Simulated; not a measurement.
## CrPb$_{3}$S$_{4}$: input and output of an SCF run

System: CrPb$_{3}$S$_{4}$, a small unrelaxed cell with one substitutional d or f atom; the cell holds 8 atoms. One Pb of COD entry 9013400 is replaced by Cr, with no charge compensation.

Theory: DFT, PBEsol, PAW, plane waves, scalar-relativistic.

Input file:

```yaml
crystal:
  lattice:
    - [5.9143, 0.0, 0.0]
    - [0.0, 5.9143, 0.0]
    - [0.0, 0.0, 5.9143]
  atoms:
    - { symbol: Pb, position: [0.0, 0.0, 0.0] }
    - { symbol: S, position: [0.5, 0.0, 0.0] }
    - { symbol: Pb, position: [0.0, 0.5, 0.5] }
    - { symbol: S, position: [0.5, 0.5, 0.5] }
    - { symbol: Pb, position: [0.5, 0.0, 0.5] }
    - { symbol: S, position: [0.0, 0.0, 0.5] }
    - { symbol: Cr, position: [0.5, 0.5, 0.0], spin: 3.0 }
    - { symbol: S, position: [0.0, 0.5, 0.0] }
magnetization:
  spin_polarized: true
hamiltonian:
  xc: pbesol
  pseudopotentials: { kind: paw }
basis:
  ecutwfc: 420
kpoints:
  mp_grid: { grid: [3, 3, 3] }
scf:
  occupations: { method: fermi_dirac, width: 0.05 }
output:
  forces: true
  stress: true
  write_density: true
  write_potential: true
  elf: true
  volumetric_format: npy
```

The run was started with:
```sh
dft run input.yaml --threads 4 --pin off --max-ram 9216MiB --backend cpu --events-out ev --progress --plain --runs-dir out
```

Output (shortened):

```
Pseudopotentials: kind: paw
Pseudopotential: Pb, paw, valence charge 14, recommended cutoff 420 eV (normal), Pb.paw
Pseudopotential: S, paw, valence charge 6, recommended cutoff 420 eV (normal), S.paw
Pseudopotential: Cr, paw, valence charge 14, recommended cutoff 420 eV (normal), Cr.paw
Functional definition: PBEsol
Crystal: 8 atoms, lattice volume = 206.876 Å³
Basis set: ecut = 420 eV, 3959 PW (Γ), exchange–correlation on 80×80×80 points (8 copies of the dense FFT grid, shifted against one another)
Bands: 50, of which v1, the nominal top of the filled ones, is band 40 counted from 1 (39 counted from 0)
Symmetry: 48 space group operations
Space group: Pm-3m (ITA 221), of the structure as read, at distance tolerance 5.9e-5 Å
Magnetic group: BNS 221.92 (UNI 1594), of the structure as read, at distance tolerance 5.9e-5 Å
k-points: 4 of 27
Non-local potential: Pb, projectors of the file, l = 0: 2, l = 1: 2, l = 2: 2, l = 3: 2
Non-local potential: S, projectors of the file, l = 0: 2, l = 1: 2, l = 2: 2
Non-local potential: Cr, projectors of the file, l = 0: 3, l = 1: 2, l = 2: 3, l = 3: 1
PAW frozen core: Pb, regenerated for the run's functional, and the local potential with it (the file was generated under x = pbe(κ = 0.804, μ = 0.2195149727645171), c = pbe(β = 0.06672455060314922))
PAW frozen core: S, regenerated for the run's functional, and the local potential with it (the file was generated under x = pbe(κ = 0.804, μ = 0.2195149727645171), c = pbe(β = 0.06672455060314922))
PAW frozen core: Cr, regenerated for the run's functional, and the local potential with it (the file was generated under x = pbe(κ = 0.804, μ = 0.2195149727645171), c = pbe(β = 0.06672455060314922))
Initial density: superposition of atomic densities (chi_scale 0.1, normalization cell, long waves kept (reshape's long-wave potential 0.10 eV rms))
Starting moments: Σ|m| = 3 μB on 1 of 8 sites
Initial wavefunctions: pseudopotential atomic-orbital guess
Functional: x = pbesol(κ = 0.804, μ = 0.12345679012345678), c = pbesol(β = 0.046)
SCF iter   1: F=—  HF=-42158.746490 eV  |F-HF|=—  |Δ(HF+E_count)|=         —  Δρ=6.00e-2 (↑6.00e-2 ↓3.25e-2)  dr2=8.68e0  dr2_m=3.54e0  M=4.568 μB ∫|m|=4.835 μB  β_m=0.30  ethr=3.10e-3  ⟨swp⟩=8.0  Hψ=1708  notcnv=0  defer=2
Mixer restart at iter 1: flushing history
preconditioner: auto → Kerker (q_TF=auto, 2.329 Å⁻¹)  [metal: Δε(μ)=0.099 eV  Ē_g=11.923 eV  σ=0.050 eV  W_gap=0.44  n_scr=32 (ndim 8)  ℏωp=21.9 eV  f_vac=0.000  D(μ)=7.92/eV (n_scr^D=80)]
spin=Collinear: Kerker preconditioning applied to the charge; magnetization (m = ρ↑ − ρ↓) channel mixes plain (no charge-response kernel on spin).
SCF iter   2: F=—  HF=-42157.165535 eV  |F-HF|=—  |Δ(HF+E_count)|=    1.58e0  Δρ=2.49e-2 (↑2.49e-2 ↓2.27e-2)  dr2=3.19e0  dr2_m=8.11e-1  M=4.058 μB ∫|m|=4.672 μB  β_m=0.43  ethr=3.10e-3  ⟨swp⟩=2.6  Hψ=626  notcnv=0  defer=28
preconditioner: auto → Resta (q_TF=auto, 2.329 Å⁻¹)  ε∞=4.3  [insulator: Δε(μ)=0.139 eV  Ē_g=12.012 eV  σ=0.050 eV  W_gap=0.52  n_scr=32 (ndim 8)  ℏωp=21.9 eV  f_vac=0.000  D(μ)=6.43/eV (n_scr^D=32)  ε∞_Penn≈4.3]
spin=Collinear: Resta preconditioning applied to the charge; magnetization (m = ρ↑ − ρ↓) channel mixes plain (no charge-response kernel on spin).
SCF iter   3: F=—  HF=-42156.412184 eV  |F-HF|=—  |Δ(HF+E_count)|=   7.53e-1  Δρ=1.27e-2 (↑1.27e-2 ↓8.30e-3)  dr2=6.22e-1  dr2_m=1.59e-1  M=4.006 μB ∫|m|=4.650 μB  β_m=0.48  ethr=3.10e-3  ⟨swp⟩=2.9  Hψ=600  notcnv=0  defer=28
SCF iter   4: F=—  HF=-42156.283925 eV  |F-HF|=—  |Δ(HF+E_count)|=   1.28e-1  Δρ=2.76e-3 (↑2.70e-3 ↓2.76e-3)  dr2=7.50e-2  dr2_m=2.04e-3  M=4.000 μB ∫|m|=4.595 μB  β_m=0.74  ethr=7.78e-4  ⟨swp⟩=3.6  Hψ=689  notcnv=0  defer=30
SCF iter   5: F=—  HF=-42156.281330 eV  |F-HF|=—  |Δ(HF+E_count)|=         —  Δρ=1.56e-3 (↑1.56e-3 ↓7.06e-4)  dr2=7.60e-3  dr2_m=1.49e-3  M=4.000 μB ∫|m|=4.579 μB  β_m=0.74  ethr=9.37e-5  ⟨swp⟩=2.5  Hψ=621  notcnv=0  defer=30
Mixer restart at iter 5: flushing history
SCF iter   6: F=—  HF=-42156.286769 eV  |F-HF|=—  |Δ(HF+E_count)|=   5.44e-3  Δρ=8.45e-4 (↑8.45e-4 ↓3.20e-4)  dr2=2.00e-3  dr2_m=1.86e-4  M=4.000 μB ∫|m|=4.590 μB  β_m=0.68  ethr=9.50e-6  ⟨swp⟩=2.2  Hψ=752  notcnv=0  defer=30
SCF iter   7: F=—  HF=-42156.287103 eV  |F-HF|=—  |Δ(HF+E_count)|=   3.34e-4  Δρ=3.62e-4 (↑3.62e-4 ↓1.29e-4)  dr2=3.92e-4  dr2_m=6.16e-5  M=4.000 μB ∫|m|=4.581 μB  β_m=0.66  ethr=2.50e-6  ⟨swp⟩=2.0  Hψ=750  notcnv=0  defer=30
SCF iter   8: F=—  HF=-42156.287183 eV  |F-HF|=—  |Δ(HF+E_count)|=   7.99e-5  Δρ=6.47e-5 (↑6.18e-5 ↓6.47e-5)  dr2=3.88e-5  dr2_m=1.26e-6  M=4.000 μB ∫|m|=4.583 μB  β_m=0.82  ethr=4.89e-7  ⟨swp⟩=2.0  Hψ=699  notcnv=0  defer=30
SCF iter   9: F=—  HF=-42156.287257 eV  |F-HF|=—  |Δ(HF+E_count)|=   7.44e-5  Δρ=4.10e-5 (↑4.10e-5 ↓2.13e-5)  dr2=7.33e-6  dr2_m=7.45e-7  M=4.000 μB ∫|m|=4.582 μB  β_m=0.85  ethr=4.85e-8  ⟨swp⟩=2.0  Hψ=531  notcnv=0  defer=30
SCF iter  10: F=—  HF=-42156.287260 eV  |F-HF|=—  |Δ(HF+E_count)|=   3.15e-6  Δρ=1.86e-5 (↑1.86e-5 ↓6.16e-6)  dr2=1.32e-6  dr2_m=1.19e-7  M=4.000 μB ∫|m|=4.582 μB  β_m=0.93  ethr=9.16e-9  ⟨swp⟩=2.1  Hψ=526  notcnv=0  defer=30
SCF iter  11: F=—  HF=-42156.287261 eV  |F-HF|=—  |Δ(HF+E_count)|=   2.32e-7  Δρ=3.22e-6 (↑3.22e-6 ↓1.17e-6)  dr2=3.23e-8  dr2_m=4.06e-9  M=4.000 μB ∫|m|=4.582 μB  β_m=0.96  ethr=1.64e-9  ⟨swp⟩=2.0  Hψ=706  notcnv=0  defer=30
SCF iter  12: F=-42156.287261 eV  HF=-42156.287261 eV  |F-HF|=5.06e-9  |Δ(HF+E_count)|=   1.45e-8  Δρ=1.16e-6 (↑1.16e-6 ↓3.39e-7)  dr2=5.35e-9  dr2_m=3.96e-10  M=4.000 μB ∫|m|=4.582 μB  ethr=4.04e-11  ⟨swp⟩=13.6  Hψ=2779  notcnv=0
SCF 1 converged in 12 iterations: F = -42156.287261 eV  dr2 = 5.35e-9
  greatest PAW one-centre occupation: 1.000 electrons in one spin orbital (limit 2), on the Cr atom at site 6 (counted from 0), in its partial waves of l = 0
the last iteration of the SCF fills more bands at one k-point than at another: 41 at σ=↑ k=3 and 43 at σ=↑ k=0; 38 at every k-point of σ=↓ (a band counts as filled where it holds over half of its capacity, the bands of one level by their mean; [...]
SCF converged after 12 iterations
Magnetization: 4.0000 μB (42.0000 up, 38.0000 down)
Absolute magnetization: 4.5811 μB (∫|ρ↑−ρ↓|, with the PAW one-centre terms)
Spin contamination: 0.1356 ħ² per cell (⟨S²⟩ above its minimum at these occupations)
Per-site moments (μB) at R_I (Å): [(0.0035, 1.2198), (-0.0816, 1.2198), (0.0035, 1.2198), (-0.0816, 1.2198), (0.0035, 1.2198), (-0.0012, 1.2198), (3.9007, 1.2198), (-0.0816, 1.2198)]
Free energy (F): -42156.287261 eV
Harris-Foulkes:  -42156.287261 eV  (|F-HF|=5.06e-9)
Internal energy: -42156.279310 eV  (E = F + TS)
E sigma→0 (E₀):  -42156.283285 eV
Entropy (-TS):   -0.007951 eV (-0.994 meV/atom)
Fermi energy:    7.450451 eV
--- Per-component energies (eV) ---
  E_band       = -498.218097
  E_kinetic    = 1618.086542
  E_local      = -5840.880824  (includes V_loc(G=0)·N_el)
  E_nonlocal   = 1258.890936
  E_hartree    = 2321.706426
  E_xc         = -1173.576501
  E_vxc        = -915.954888  (∫ρ·V_xc dr)
  E_paw        = -34270.070279  (= ΣΔE_a)
  E_vpaw       = -1261.769838  (= ΣTr[D̂ρ^β])
  E_aug_tail   = 0.000462  (compensation charges beyond the density's cutoff)
  E_ewald      = -6071.030218
  E_core_change = 0.594147  (= ΣΔE_core)
  E_smearing   = -0.007951  (= −TS)
  E_closure    = -0.000000  (closes the sum)
  Σ components = -42156.287261   (vs F -42156.287261, Δ=0.00e0)
--- Forces (eV/Å), atoms counted from 1 ---
  atom   1  Pb     0.00000000     0.00000000     0.00000000
  atom   2  S     -0.00000000    -0.00000000    -0.00000000
  atom   3  Pb     0.00000000     0.00000000     0.00000000
  atom   4  S     -0.00000000    -0.00000000     0.00000000
  atom   5  Pb     0.00000000    -0.00000000     0.00000000
  atom   6  S     -0.00000000     0.00000000     0.00000000
  atom   7  Cr     0.00000000    -0.00000000     0.00000000
  atom   8  S      0.00000000     0.00000000     0.00000000
  max |Σ_I F_I| component: 3.80e-28 eV/Å
--- Stress (GPa, compression-positive) ---
       -5.401717      -0.000000       0.000000
       -0.000000      -5.401717       0.000000
        0.000000       0.000000      -5.401717
  P = ⅓ Tr σ = -5.4017 GPa (-54.017 kbar)
--- Band table (eV; the first three rows and the last of 8) ---
k-point 0 ↑: bands = ["-65.1292", "-36.6159", "-36.6159", "-36.6159", "-9.1474", "-9.0868", "-9.0868", "-9.0098", "-9.0098", "-9.0098", "-8.9710", "-8.9710", "-8.9652", "-8.9652", "-8.9652", "-8.9578", "-8.9294", "-8.9294", "-8.9294", "-5.7408", "-4.3228", "-4.3228", "-4.0537", "0.5403", "0.5403", "1.4663", "2.6465", "2.6465", "2.6465", "4.2361", "4.2361", "4.2361", "4.6581", "4.6581", "4.6581", "5.7481", "5.7481", "5.7481", "6.0907", "6.0907", "6.0907", "6.4687", "6.4687", "8.0300", "11.8492", "11.8492", "11.8492", "13.1134", "13.1134", [...]
k-point 1 ↑: bands = ["-65.1292", "-36.6159", "-36.6159", "-36.6159", "-9.1121", "-9.0669", "-9.0544", "-9.0082", "-8.9942", "-8.9913", "-8.9913", "-8.9749", "-8.9690", "-8.9668", "-8.9660", "-8.9660", "-8.9495", "-8.9495", "-8.9294", "-5.4488", "-4.6967", "-4.2983", "-4.1185", "-0.0655", "0.1786", "0.7493", "2.9605", "2.9605", "3.8607", "3.8607", "3.8832", "4.7025", "4.7025", "5.0829", "5.4412", "5.4412", "5.9032", "6.0941", "6.3188", "6.3188", "6.4534", "6.4693", "6.7954", "9.5428", "10.2852", "10.8960", "11.3403", "12.1113", "12.1113", [...]
k-point 2 ↑: bands = ["-65.1292", "-36.6159", "-36.6159", "-36.6159", "-9.0728", "-9.0506", "-9.0369", "-8.9948", "-8.9934", "-8.9906", "-8.9887", "-8.9863", "-8.9746", "-8.9744", "-8.9656", "-8.9605", "-8.9539", "-8.9530", "-8.9458", "-5.1898", "-4.5818", "-4.5473", "-4.3006", "-0.4605", "-0.3027", "0.0913", "3.2781", "3.5805", "3.9176", "4.3588", "4.4365", "4.8229", "4.9628", "5.0832", "5.6508", "5.7037", "6.1817", "6.3041", "6.3175", "6.3896", "6.5684", "6.9954", "7.6465", "9.7171", "10.1143", "10.2211", "10.2583", "10.8406", "10.8515", [...]
k-point 3 ↓: bands = ["-61.2345", "-32.7605", "-32.7605", "-32.7605", "-9.0412", "-9.0303", "-9.0303", "-9.0008", "-9.0003", "-9.0003", "-8.9850", "-8.9801", "-8.9686", "-8.9686", "-8.9604", "-8.9604", "-8.9540", "-8.9540", "-8.9406", "-5.0213", "-4.6129", "-4.6129", "-4.5153", "-0.8401", "-0.8401", "-0.5273", "3.5486", "4.7566", "4.7566", "4.7661", "5.2709", "5.2709", "5.3095", "5.6840", "5.6840", "6.2342", "6.2342", "6.7810", "9.3400", "9.6032", "9.6032", "9.6822", "10.0133", "10.0133", "10.0336", "10.2761", "10.2761", "10.4381", "10.4381", [...]
```

Among 9 converged runs of this cell from various starts and settings, this end is the lowest found.

With one magnetic atom in the cell its copies can only be parallel; orders in a larger cell may lie lower.

The run took 3.2 s on 4 threads of Arm Neoverse V2 (shared host), peak memory 0.56 GiB.
